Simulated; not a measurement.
Input file:

```yaml
crystal:
  lattice:
    - [18.5, 0.0, 0.0]
    - [0.0, 9.3, 0.0]
    - [0.0, 0.0, 3.3841621112]
  atoms:
    - { symbol: B, position: [0.3769022361, 0.5, 0.0], spin: 1.0 }
    - { symbol: B, position: [0.5353222555, 0.5, 0.5] }
    - { symbol: B, position: [0.6937422749, 0.5, 0.0], spin: -1.0 }
    - { symbol: As, position: [0.324095563, 0.5, 0.5], spin: 1.0 }
    - { symbol: As, position: [0.4825155824, 0.5, 0.0] }
    - { symbol: As, position: [0.6409356017, 0.5, 0.5], spin: -1.0 }
    - { symbol: H, position: [0.7580665992, 0.5, 0.0] }
    - { symbol: H, position: [0.2419334008, 0.5, 0.5] }
basis:
  ecutwfc: 420
kpoints:
  mp_grid: { grid: [1, 1, 16] }
hamiltonian:
  xc: pbe
scf:
  occupations: { method: gaussian, width: 0.05 }
output:
  forces: true
  stress: true
  eigenvalues: true
  populations: true
  write_density: true
  write_potential: true
  elf: true
  volumetric_format: npy
magnetization:
  spin_polarized: true
relax:
  adjacent_minimum: "off"
  f_tol: 0.02
  max_steps: 45
  cell: { fix: [a, b, alpha, beta, gamma], stress_tol: 0.03 }
```

Run as
```bash
dft run input.yaml --threads 4 --pin off --max-ram 11264MiB --backend cpu --events-out ev --progress --plain --runs-dir out
```

All numbers below come from an electronic-structure code, DFT PBE, scalar-relativistic, plane waves, PAW.

Abridged output (iterations and final results):

```
SCF iter   1: F=—  HF=-15067.122422 eV  |F-HF|=—  |Δ(HF+E_count)|=         —  Δρ=2.84e-2 (↑2.84e-2 ↓2.81e-2) dr2=1.03e1  dr2_m=2.76e0  M= 0.000 μB ∫|m|=0.811 μB  β_m=0.30  ethr=3.10e-3  ⟨swp⟩=7.8  Hψ=3192  notcnv=0  defer=12
spin=Collinear: Resta preconditioning applied to the charge; magnetization (m = ρ↑ − ρ↓) channel mixes plain (no charge-response kernel on spin).
SCF iter   2: F=—  HF=-15065.618990 eV  |F-HF|=—  |Δ(HF+E_count)|=    1.50e0  Δρ=1.95e-2 (↑1.84e-2 ↓1.95e-2) dr2=3.06e0  dr2_m=1.43e0  M=0.000 μB ∫|m|=0.430 μB  β_m=0.30  ethr=3.10e-3  ⟨swp⟩=3.4  Hψ=1215  notcnv=0  defer=86
SCF iter   3: F=—  HF=-15065.239582 eV  |F-HF|=—  |Δ(HF+E_count)|=   3.79e-1  Δρ=1.35e-2 (↑1.35e-2 ↓1.30e-2) dr2=8.49e-1  dr2_m=7.21e-1  M=0.000 μB ∫|m|=0.341 μB  β_m=0.30  ethr=3.10e-3  ⟨swp⟩=3.6  Hψ=1225  notcnv=0  defer=69
SCF iter   4: F=—  HF=-15065.134771 eV  |F-HF|=—  |Δ(HF+E_count)|=   1.05e-1  Δρ=8.73e-3 (↑8.73e-3 ↓8.49e-3) dr2=1.41e-1  dr2_m=3.60e-1  M=0.000 μB ∫|m|=0.282 μB  β_m=0.30  ethr=1.52e-3  ⟨swp⟩=3.4  Hψ=1142  notcnv=0  defer=62
SCF iter   5: F=—  HF=-15065.169382 eV  |F-HF|=—  |Δ(HF+E_count)|=   3.46e-2  Δρ=5.89e-3 (↑5.82e-3 ↓5.89e-3) dr2=1.09e-2  dr2_m=1.80e-1  M=0.000 μB ∫|m|=0.234 μB  β_m=0.30  ethr=2.51e-4  ⟨swp⟩=4.1  Hψ=1154  notcnv=0  defer=55
SCF iter   6: F=—  HF=-15065.201933 eV  |F-HF|=—  |Δ(HF+E_count)|=   3.26e-2  Δρ=4.17e-3 (↑4.11e-3 ↓4.17e-3) dr2=1.88e-3  dr2_m=9.08e-2  M=0.000 μB ∫|m|=0.193 μB  β_m=0.30  ethr=1.95e-5  ⟨swp⟩=2.1  Hψ=934  notcnv=0  defer=56
SCF iter   7: F=—  HF=-15065.220103 eV  |F-HF|=—  |Δ(HF+E_count)|=   1.82e-2  Δρ=2.95e-3 (↑2.95e-3 ↓2.94e-3) dr2=3.30e-4  dr2_m=4.61e-2  M=0.000 μB ∫|m|=0.159 μB  β_m=0.30  ethr=3.35e-6  ⟨swp⟩=2.1  Hψ=906  notcnv=0  defer=56
Mixer restart at iter 7: flushing history
spin-set hold released at iteration 7 (site moments contracting): the magnetisation degrees of freedom join the quasi-Newton model from the next iteration; the mixer history was flushed
SCF iter   8: F=—  HF=-15065.230086 eV  |F-HF|=—  |Δ(HF+E_count)|=   9.98e-3  Δρ=2.10e-3 (↑2.10e-3 ↓2.10e-3) dr2=1.43e-4  dr2_m=2.36e-2  M=0.000 μB ∫|m|=0.131 μB  β_m=0.65  ethr=5.90e-7  ⟨swp⟩=2.7  Hψ=1005  notcnv=0  defer=56
SCF iter   9: F=—  HF=-15065.243612 eV  |F-HF|=—  |Δ(HF+E_count)|=   1.35e-2  Δρ=2.36e-4 (↑2.36e-4 ↓1.71e-4) dr2=4.99e-4  dr2_m=2.10e-4  M=0.000 μB ∫|m|=0.040 μB  β_m=0.69  ethr=2.55e-7  ⟨swp⟩=3.5  Hψ=1475  notcnv=0  defer=56
SCF iter  10: F=—  HF=-15065.243941 eV  |F-HF|=—  |Δ(HF+E_count)|=   3.29e-4  Δρ=1.68e-4 (↑1.09e-4 ↓1.68e-4) dr2=4.45e-4  dr2_m=9.39e-5  M=0.000 μB ∫|m|=0.027 μB  β_m=0.66  ethr=2.55e-7  ⟨swp⟩=2.8  Hψ=1130  notcnv=0  defer=56
SCF iter  11: F=—  HF=-15065.244041 eV  |F-HF|=—  |Δ(HF+E_count)|=   9.99e-5  Δρ=8.11e-5 (↑8.11e-5 ↓7.02e-5) dr2=1.81e-5  dr2_m=3.01e-5  M=0.000 μB ∫|m|=0.016 μB  β_m=0.83  ethr=2.55e-7  ⟨swp⟩=2.4  Hψ=877  notcnv=0  defer=56
SCF iter  12: F=—  HF=-15065.244133 eV  |F-HF|=—  |Δ(HF+E_count)|=   9.19e-5  Δρ=1.83e-5 (↑1.83e-5 ↓1.75e-5) dr2=6.68e-6  dr2_m=8.54e-7  M=0.000 μB ∫|m|=0.003 μB  β_m=0.67  ethr=3.24e-8  ⟨swp⟩=3.2  Hψ=1247  notcnv=0  defer=59
SCF iter  13: F=—  HF=-15065.244133 eV  |F-HF|=—  |Δ(HF+E_count)|=   8.45e-8  Δρ=5.84e-6 (↑5.84e-6 ↓5.49e-6) dr2=9.19e-8  dr2_m=1.66e-7  M=0.000 μB ∫|m|=0.001 μB  β_m=0.81  ethr=1.79e-10  ⟨swp⟩=21.6  Hψ=6309  notcnv=0
SCF iter  14: F=—  HF=-15065.244133 eV  |F-HF|=—  |Δ(HF+E_count)|=   5.50e-7  Δρ=2.88e-6 (↑2.37e-6 ↓2.88e-6) dr2=5.80e-7  dr2_m=1.31e-8  M=0.000 μB ∫|m|=0.000 μB  β_m=0.60  ethr=1.64e-10  ⟨swp⟩=11.3  Hψ=4456  notcnv=0
SCF iter  15: F=—  HF=-15065.244133 eV  |F-HF|=—  |Δ(HF+E_count)|=   8.77e-8  Δρ=7.73e-7 (↑7.52e-7 ↓7.73e-7) dr2=2.14e-9  dr2_m=2.98e-9  M=0.000 μB ∫|m|=0.000 μB  β_m=0.65  ethr=1.64e-10  ⟨swp⟩=7.8  Hψ=4163  notcnv=0
SCF iter  16: F=—  HF=-15065.244133 eV  |F-HF|=—  |Δ(HF+E_count)|=   7.08e-9  Δρ=3.19e-7 (↑3.16e-7 ↓3.19e-7) dr2=5.95e-10  dr2_m=5.02e-10  M=0.000 μB ∫|m|=0.000 μB  β_m=0.69  ethr=3.83e-12  ⟨swp⟩=8.6  Hψ=3576  notcnv=0
SCF iter  17: F=—  HF=-15065.244133 eV  |F-HF|=—  |Δ(HF+E_count)|=   1.26e-9  Δρ=1.38e-7 (↑1.38e-7 ↓1.17e-7) dr2=4.18e-10  dr2_m=5.96e-11  M=0.000 μB ∫|m|=0.000 μB  β_m=0.64  ethr=1.06e-12  ⟨swp⟩=8.2  Hψ=3425  notcnv=0
SCF iter  18: F=-15065.244133 eV  HF=-15065.244133 eV  |F-HF|=5.46e-12  |Δ(HF+E_count)|=  1.82e-12  Δρ=5.50e-8 (↑4.04e-8 ↓5.50e-8) dr2=1.04e-11  dr2_m=1.12e-11  M=0.000 μB ∫|m|=0.000 μB  ethr=1.00e-12  ⟨swp⟩=7.7  Hψ=3149  notcnv=0
WARN: the starting moments were not kept: the SCF closed with an absolute magnetisation of 7.0e-6 μB, where they sum to 4 μB in size (4 sites). That is at most 0.1 of that sum. Measured as dr2_m measures the in/out step, that magnetisation stands 3.5e-12 eV from none, at or under the dr2_threshold of 1.0e-7 eV: it is no larger than a step whose dr2_m would equal this threshold. The system may hold no moment; this SCF shows only that its start led to no more than that. To try another start: raise the starting moments (crystal.atoms[].spin, magnetization.per_species, magnetization.initial_magnetization, or on a non-collinear deck that types none of these the spinor_matrix: blocks that start it ...
SCF 1 converged in 18 iterations: F = -15065.244133 eV  dr2 = 1.04e-11
relax step   1: F+E_penalty+E_count = -15065.24413338 eV  Δ(F+E_penalty+E_count) = +0.000e0 eV  max|allowed force component| = 9.633e-1 eV/Å  Δτ_max = 0.0000 Å  P = -0.140 GPa  Ω = 582.245 Å³  fix = [a, b, alpha, beta, gamma]  reactions: a -0.279, b +0.013 GPa (18 SCF iters, accepted)
Crystal: 8 atoms, lattice volume = 585.906 Å³
Basis set: ecut = 420 eV, 11489 PW (Γ), exchange–correlation on 250×128×48 points (8 copies of the dense FFT grid, shifted against one another)
Initial density: handed on by an earlier stage of this run
Starting moments: Σ|m| = 4 μB on 4 of 8 sites; this step starts from the density that it was given
Initial wavefunctions: those handed on with the density
SCF iter   1: F=—  HF=-15065.261114 eV  |F-HF|=—  |Δ(HF+E_count)|=         —  Δρ=2.44e-3 (↑2.29e-3 ↓2.44e-3) dr2=1.78e-2  dr2_m=2.29e-2  M=0.000 μB ∫|m|=0.026 μB  β_m=0.30  ethr=3.10e-5  ⟨swp⟩=2.3  Hψ=3332  notcnv=0
spin=Collinear: Resta preconditioning applied to the charge; magnetization (m = ρ↑ − ρ↓) channel mixes plain (no charge-response kernel on spin).
SCF iter   2: F=—  HF=-15065.267555 eV  |F-HF|=—  |Δ(HF+E_count)|=   6.44e-3  Δρ=1.71e-3 (↑1.58e-3 ↓1.71e-3) dr2=6.90e-3  dr2_m=1.15e-2  M=0.000 μB ∫|m|=0.020 μB  β_m=0.60  ethr=3.10e-5  ⟨swp⟩=1.2  Hψ=687  notcnv=0
SCF iter   3: F=—  HF=-15065.276295 eV  |F-HF|=—  |Δ(HF+E_count)|=   8.74e-3  Δρ=2.89e-4 (↑2.58e-4 ↓2.89e-4) dr2=3.17e-3  dr2_m=1.73e-4  M=0.000 μB ∫|m|=0.005 μB  β_m=0.50  ethr=1.23e-5  ⟨swp⟩=2.2  Hψ=1224  notcnv=0
SCF iter   4: F=—  HF=-15065.275804 eV  |F-HF|=—  |Δ(HF+E_count)|=   4.91e-4  Δρ=7.66e-5 (↑5.50e-5 ↓7.66e-5) dr2=8.28e-5  dr2_m=1.70e-5  M=0.000 μB ∫|m|=0.003 μB  β_m=0.51  ethr=5.66e-6  ⟨swp⟩=2.0  Hψ=820  notcnv=0
SCF iter   5: F=—  HF=-15065.275800 eV  |F-HF|=—  |Δ(HF+E_count)|=   4.00e-6  Δρ=3.28e-5 (↑2.77e-5 ↓3.28e-5) dr2=1.48e-5  dr2_m=3.55e-6  M=0.000 μB ∫|m|=0.002 μB  β_m=0.53  ethr=1.48e-7  ⟨swp⟩=2.0  Hψ=899  notcnv=0
   ...
SCF iter   9: F=-15065.279507 eV  HF=-15065.279507 eV  |F-HF|=4.13e-10  |Δ(HF+E_count)|=   3.97e-9  Δρ=2.45e-7 (↑2.41e-7 ↓2.45e-7) dr2=1.66e-10  dr2_m=2.87e-10  M=0.000 μB ∫|m|=0.000 μB  ethr=8.47e-12  ⟨swp⟩=6.0  Hψ=3645  notcnv=0
the starting moments were not kept: the SCF closed with an absolute magnetisation of 2.6e-5 μB, where they sum to 4 μB in size (4 sites). That is at most 0.1 of that sum. Measured as dr2_m measures the in/out step, that magnetisation stands 4.8e-11 eV from none, at or under the dr2_threshold of 8.0e-7 eV: it is no larger than a step whose dr2_m would equal this threshold.
SCF 3 converged in 9 iterations: F = -15065.279507 eV  dr2 = 1.66e-10
relax step   3: F+E_penalty+E_count = -15065.27950704 eV  Δ(F+E_penalty+E_count) = -3.705e-3 eV  max|allowed force component| = 4.111e-2 eV/Å  Δτ_max = 0.0166 Å  P = -0.012 GPa  Ω = 583.888 Å³  energy of the carried Pulay correction = -2.177e-4 eV  fix = [a, b, alpha, beta, gamma]  reactions: a -0.013, b +0.013 GPa (9 SCF iters, dr2 threshold 8.00e-7 eV, accepted)
Crystal: 8 atoms, lattice volume = 583.673 Å³
SCF iter   1: F=—  HF=-15065.279620 eV  |F-HF|=—  |Δ(HF+E_count)|=         —  Δρ=7.12e-5 (↑7.12e-5 ↓6.91e-5) dr2=7.21e-5  dr2_m=1.20e-5  M=0.000 μB ∫|m|=0.001 μB  β_m=0.30  ethr=1.33e-7  ⟨swp⟩=2.0  Hψ=2663  notcnv=0
spin=Collinear: Resta preconditioning applied to the charge; magnetization (m = ρ↑ − ρ↓) channel mixes plain (no charge-response kernel on spin).
SCF iter   2: F=—  HF=-15065.279611 eV  |F-HF|=—  |Δ(HF+E_count)|=   9.53e-6  Δρ=4.42e-5 (↑4.42e-5 ↓4.27e-5) dr2=1.27e-5  dr2_m=6.08e-6  M=0.000 μB ∫|m|=0.001 μB  β_m=0.40  ethr=1.29e-7  ⟨swp⟩=2.0  Hψ=767  notcnv=0
SCF iter   3: F=—  HF=-15065.279612 eV  |F-HF|=—  |Δ(HF+E_count)|=   1.67e-6  Δρ=2.14e-5 (↑2.14e-5 ↓2.04e-5) dr2=2.95e-6  dr2_m=1.48e-6  M=0.000 μB ∫|m|=0.000 μB  β_m=0.45  ethr=2.27e-8  ⟨swp⟩=2.1  Hψ=856  notcnv=0
SCF iter   4: F=—  HF=-15065.279613 eV  |F-HF|=—  |Δ(HF+E_count)|=   1.01e-6  Δρ=6.00e-6 (↑6.00e-6 ↓5.91e-6) dr2=2.09e-7  dr2_m=1.39e-7  M=0.000 μB ∫|m|=0.000 μB  β_m=0.51  ethr=5.26e-9  ⟨swp⟩=2.0  Hψ=902  notcnv=0
SCF iter   5: F=-15065.279614 eV  HF=-15065.279614 eV  |F-HF|=5.77e-9  |Δ(HF+E_count)|=   1.60e-7  Δρ=1.34e-6 (↑1.34e-6 ↓1.15e-6) dr2=2.18e-8  dr2_m=5.71e-9  M=0.000 μB ∫|m|=0.000 μB  β_m=0.52  ethr=1.89e-10  ⟨swp⟩=11.9  Hψ=4358  notcnv=0
SCF iter   6: F=-15065.279614 eV  HF=-15065.279614 eV  |F-HF|=2.69e-9  |Δ(HF+E_count)|=   6.78e-9  Δρ=5.22e-7 (↑5.22e-7 ↓5.12e-7) dr2=5.76e-9  dr2_m=9.56e-10  M=0.000 μB ∫|m|=0.000 μB  β_m=0.51  ethr=3.90e-11  ⟨swp⟩=6.1  Hψ=3524  notcnv=0
SCF iter   7: F=-15065.279614 eV  HF=-15065.279614 eV  |F-HF|=1.31e-10  |Δ(HF+E_count)|=  8.59e-10  Δρ=2.70e-7 (↑2.70e-7 ↓2.43e-7) dr2=6.08e-10  dr2_m=2.56e-10  M=0.000 μB ∫|m|=0.000 μB  β_m=0.56  ethr=1.03e-11  ⟨swp⟩=5.6  Hψ=3324  notcnv=0
SCF iter   8: F=-15065.279614 eV  HF=-15065.279614 eV  |F-HF|=2.18e-11  |Δ(HF+E_count)|=  4.87e-10  Δρ=9.80e-8 (↑8.86e-8 ↓9.80e-8) dr2=6.28e-11  dr2_m=3.74e-11  M=0.000 μB ∫|m|=0.000 μB  ethr=1.09e-12  ⟨swp⟩=5.0  Hψ=3169  notcnv=0
the starting moments were not kept: the SCF closed with an absolute magnetisation of 8.9e-6 μB, where they sum to 4 μB in size (4 sites). That is at most 0.1 of that sum. Measured as dr2_m measures the in/out step, that magnetisation stands 4.4e-12 eV from none, at or under the dr2_threshold of 1.1e-7 eV: it is no larger than a step whose dr2_m would equal this threshold.
SCF 4 converged in 8 iterations: F = -15065.279614 eV  dr2 = 6.28e-11
relax step   4: F+E_penalty+E_count = -15065.27961356 eV  Δ(F+E_penalty+E_count) = -1.065e-4 eV  max|allowed force component| = 4.776e-3 eV/Å  Δτ_max = 0.0018 Å  P = +0.003 GPa  Ω = 583.673 Å³  energy of the carried Pulay correction = -1.892e-4 eV  fix = [a, b, alpha, beta, gamma]  reactions: a  0.000, b +0.013 GPa (8 SCF iters, dr2 threshold 1.06e-7 eV, accepted)
Initial wavefunctions: pseudopotential atomic-orbital guess (no wavefunctions were taken with the density)
SCF iter   1: F=—  HF=-15065.279555 eV  |F-HF|=—  |Δ(HF+E_count)|=         —  Δρ=5.81e-6 (↑5.81e-6 ↓5.81e-6) dr2=2.04e-8  dr2_m=3.75e-11  M=0.000 μB ∫|m|=0.000 μB  β_m=0.30  ethr=1.13e-7  ⟨swp⟩=3.4  Hψ=5156  notcnv=0
spin=Collinear: Resta preconditioning applied to the charge; magnetization (m = ρ↑ − ρ↓) channel mixes plain (no charge-response kernel on spin).
SCF iter   2: F=—  HF=-15065.279648 eV  |F-HF|=—  |Δ(HF+E_count)|=   9.31e-5  Δρ=4.08e-6 (↑4.08e-6 ↓4.08e-6) dr2=1.03e-8  dr2_m=2.22e-11  M=0.000 μB ∫|m|=0.000 μB  β_m=0.50  ethr=3.64e-11  ⟨swp⟩=3.2  Hψ=1500  notcnv=0
SCF iter   3: F=—  HF=-15065.279763 eV  |F-HF|=—  |Δ(HF+E_count)|=   1.15e-4  Δρ=1.23e-6 (↑1.23e-6 ↓1.23e-6) dr2=1.91e-9  dr2_m=4.47e-12  M=0.000 μB ∫|m|=0.000 μB  β_m=0.47  ethr=1.84e-11  ⟨swp⟩=3.0  Hψ=1030  notcnv=0
SCF iter   4: F=—  HF=-15065.279787 eV  |F-HF|=—  |Δ(HF+E_count)|=   2.38e-5  Δρ=1.51e-7 (↑1.49e-7 ↓1.51e-7) dr2=3.40e-10  dr2_m=7.94e-13  M=0.000 μB ∫|m|=0.000 μB  β_m=0.63  ethr=3.41e-12  ⟨swp⟩=3.9  Hψ=1396  notcnv=0
SCF iter   5: F=—  HF=-15065.279788 eV  |F-HF|=—  |Δ(HF+E_count)|=   6.27e-7  Δρ=4.79e-8 (↑4.79e-8 ↓4.79e-8) dr2=1.21e-10  dr2_m=1.84e-13  M=0.000 μB ∫|m|=0.000 μB  β_m=0.59  ethr=1.00e-12  ⟨swp⟩=2.8  Hψ=1182  notcnv=0
SCF iter   6: F=-15065.279788 eV  HF=-15065.279788 eV  |F-HF|=3.14e-8  |Δ(HF+E_count)|=   7.48e-8  Δρ=2.40e-8 (↑2.40e-8 ↓2.32e-8) dr2=1.83e-11  dr2_m=5.81e-14  M=0.000 μB ∫|m|=0.000 μB  β_m=0.57  ethr=1.00e-12  ⟨swp⟩=10.1  Hψ=3554  notcnv=0
SCF iter   7: F=-15065.279788 eV  HF=-15065.279788 eV  |F-HF|=2.85e-9  |Δ(HF+E_count)|=   2.86e-8  Δρ=1.02e-8 (↑1.02e-8 ↓9.40e-9) dr2=2.28e-12  dr2_m=1.45e-14  M=0.000 μB ∫|m|=0.000 μB  β_m=1.00  ethr=1.00e-12  ⟨swp⟩=6.2  Hψ=2798  notcnv=0
Mixer restart at iter 7: flushing history
SCF iter   8: F=-15065.279788 eV  HF=-15065.279788 eV  |F-HF|=5.46e-12  |Δ(HF+E_count)|=   2.84e-9  Δρ=1.23e-8 (↑1.18e-8 ↓1.23e-8) dr2=9.47e-12  dr2_m=1.70e-15  M=0.000 μB ∫|m|=0.000 μB  ethr=1.00e-12  ⟨swp⟩=4.6  Hψ=2729  notcnv=0
the starting moments were not kept: the SCF closed with an absolute magnetisation of 1.1e-7 μB, where they sum to 4 μB in size (4 sites). That is at most 0.1 of that sum. Measured as dr2_m measures the in/out step, that magnetisation stands 8.2e-16 eV from none, at or under the dr2_threshold of 2.9e-11 eV: it is no larger than a step whose dr2_m would equal this threshold.
SCF 5 converged in 8 iterations: F = -15065.279788 eV  dr2 = 9.47e-12
WARN: The output density's exchange-correlation potential varies sharply where the density is thin. Do not read a vacuum level from v_tot or v_xc, or from such a field of the output density. On a cell that repeats whose density bears no net charge and no dipole along the vacuum's axis use v_es (v_loc + v_h of the components); under efield.dipole_correction with no amplitude use v_es + v_field, which holds any external_charges[].barrier, or the levels of the report's work_function block, which leave it out; under a non-zero efield.amplitude the vacuum is tilted and has no level; on a cell that repeats and bears such a dipole with no correction it is tilted too, and efield.dipole_correction wi ...
SCF converged after 8 iterations
an eigenvalue changed by more than its tolerance at an iteration that met the thresholds in force, so the SCF went on 2 times, its first undamped step at iteration 7: the last check found none over its tolerance
Magnetization: 0.0000 μB (28.0000 up, 28.0000 down)
Absolute magnetization: 0.0000 μB (∫|ρ↑−ρ↓|, with the PAW one-centre terms)
Spin contamination: 0.0000 ħ² per cell (⟨S²⟩ above its minimum at these occupations)
Per-site moments (μB) at R_I (Å): [(8.62228017e-9, 0.79387392), (1.59730025e-8, 0.80559123), (-1.90989338e-9, 0.49247817), (0.0, 0.61919420), (-8.06530412e-9, 0.80559123), (0.0, 0.80488593), (0.0, 0.49247817), (2.05462958e-9, 0.61919420)]
Free energy (F): -15065.279788 eV
Harris-Foulkes:  -15065.279788 eV  (|F-HF|=5.46e-12)
Internal energy: -15065.279788 eV  (E = F + TS)
E sigma→0 (E₀):  -15065.279788 eV
Fermi energy:    -2.053643 eV
--- Per-component energies (eV) ---
  E_band       = -1355.599909
  E_kinetic    = 473.631425
  E_local      = -20981.770285  (includes V_loc(G=0)·N_el)
  E_nonlocal   = -1969.185059
  E_hartree    = 10404.577817
  E_xc         = -346.056302
  E_vxc        = -367.422580  (∫ρ·V_xc dr)
  E_paw        = -5746.694768  (= ΣΔE_a)
  E_vpaw       = 679.993397  (= ΣTr[D̂ρ^β])
  E_aug_tail   = -0.002453  (compensation charges beyond the density's cutoff)
  E_ewald      = 3100.219838
  E_smearing   =  0.000000  (= −TS)
--- Forces (eV/Å), atoms counted from 1 ---
  atom   1  B      0.00128128     0.00000000     0.00000000
  atom   2  B     -0.00478298     0.00000000     0.00000000
  atom   3  B     -0.00311706     0.00000000     0.00000000
  atom   4  As     0.00236759     0.00000000     0.00000000
  atom   5  As     0.00146711     0.00000000     0.00000000
  atom   6  As     0.00337255     0.00000000     0.00000000
  atom   7  H      0.00197017     0.00000000     0.00000000
  atom   8  H     -0.00255786     0.00000000     0.00000000
--- Stress (GPa, compression-positive) ---
       -0.000852       0.000000       0.000000
        0.000000       0.013179       0.000000
        0.000000       0.000000      -0.000745
  P = ⅓ Tr σ = 0.0039 GPa (0.039 kbar)
--- Band table (eV; the first three rows and the last of 18) ---
  k-point 0 ↑: bands = ["-38.1012", "-38.0809", "-38.0241", "-38.0013", "-37.9704", "-37.9100", "-37.9057", "-37.9045", "-37.8866", "-37.8745", "-37.7514", "-37.7256", "-37.7248", "-37.7221", "-37.7141", "-16.0208", "-15.2966", "-14.3382", "-10.1738", "-8.8238", "-6.7897", "-6.0317", "-5.8949", "-5.1963", "-5.1677", "-4.7546", "-4.2922", "-4.0422", "-0.1292", "0.1586", "0.7331", "0.8379", "1.1700", "1.5990", "1.7232", "1.7359", "2.0253", "2.9714"]
  k-point 1 ↑: bands = ["-38.1010", "-38.0810", "-38.0241", "-38.0011", "-37.9705", "-37.9099", "-37.9053", "-37.9046", "-37.8866", "-37.8746", "-37.7513", "-37.7252", "-37.7248", "-37.7222", "-37.7142", "-15.9812", "-15.2591", "-14.3051", "-10.1530", "-8.8194", "-6.8271", "-6.1114", "-5.9860", "-5.4405", "-5.1511", "-4.7562", "-4.5408", "-3.9965", "-0.1445", "0.4832", "0.8205", "1.0957", "1.2272", "1.5820", "1.7674", "1.9103", "2.1543", "2.9245"]
  k-point 2 ↑: bands = ["-38.1002", "-38.0810", "-38.0240", "-38.0003", "-37.9709", "-37.9097", "-37.9048", "-37.9040", "-37.8866", "-37.8750", "-37.7510", "-37.7248", "-37.7241", "-37.7222", "-37.7145", "-15.8633", "-15.1480", "-14.2083", "-10.0977", "-8.8200", "-7.0380", "-6.5517", "-6.0376", "-5.8494", "-5.1279", "-5.0163", "-4.8363", "-3.8605", "-0.2045", "0.8202", "1.2974", "1.3799", "1.5021", "1.7950", "1.8985", "2.1330", "2.6716", "2.9119"]
  k-point 8 ↓: bands = ["-38.0948", "-38.0816", "-38.0237", "-37.9940", "-37.9737", "-37.9091", "-37.9059", "-37.8930", "-37.8863", "-37.8777", "-37.7495", "-37.7245", "-37.7234", "-37.7173", "-37.7138", "-14.0010", "-13.9199", "-13.6950", "-10.6108", "-10.1912", "-10.1765", "-7.9944", "-7.2288", "-6.4789", "-6.3333", "-3.5609", "-3.4479", "-2.7361", "-1.4157", "-0.7139", "-0.6033", "0.4545", "0.8916", "2.2059", "2.9612", "4.2154", "4.3333", "4.5579"]
--- Relaxed structure (4 steps of the walk, 4 accepted, 1 SCFs on fresh bases) ---
  F+E_penalty+E_count = -15065.27978800 eV   max|allowed force component| = 4.783e-3 eV/Å   (the final SCF, on the basis selected at the relaxed cell)
  cell:  # Å, volume = 583.6730 Å³
    - [18.5, -1.10084221e-127, 1.69733486e-128]
    - [-5.53396355e-128, 9.3, -1.87260703e-129]
    - [3.10489531e-129, -6.81419975e-130, 3.39246159]
  atoms:
    - { symbol: B, position: [0.37549494, 0.5, -3.20333295e-145] }
    - { symbol: B, position: [0.53419812, 0.5, 0.49999999] }
    - { symbol: B, position: [0.69266013, 0.5, 0.0] }
    - { symbol: As, position: [0.32634835, 0.5, 0.49999999] }
    - { symbol: As, position: [0.48187981, 0.5, -3.20333295e-145] }
    - { symbol: As, position: [0.64052855, 0.5, 0.49999999] }
    - { symbol: H, position: [0.75719453, 0.5, 0.0] }
    - { symbol: H, position: [0.24520906, 0.5, 0.49999999] }
--- Löwdin populations: 8 sites ---
  site symbol q [e]    m [muB]
     0      B      3.4887     0.0000
     1      B      3.4806     0.0000
     2      B      3.3624     0.0000
     3     As     14.5895     0.0000
     4     As     14.4450     0.0000
     5     As     14.4543     0.0000
     6      H      0.8987     0.0000
     7      H      0.9520     0.0000
  spilling = 0.005871 (of n_electrons = 56.000000)
```

The relaxation met its thresholds.

The run took 90 s on 4 threads of Intel(R) Xeon(R) Platinum 8375C CPU @ 2.90GHz (Ice Lake) (shared host), peak memory 1.2 GiB.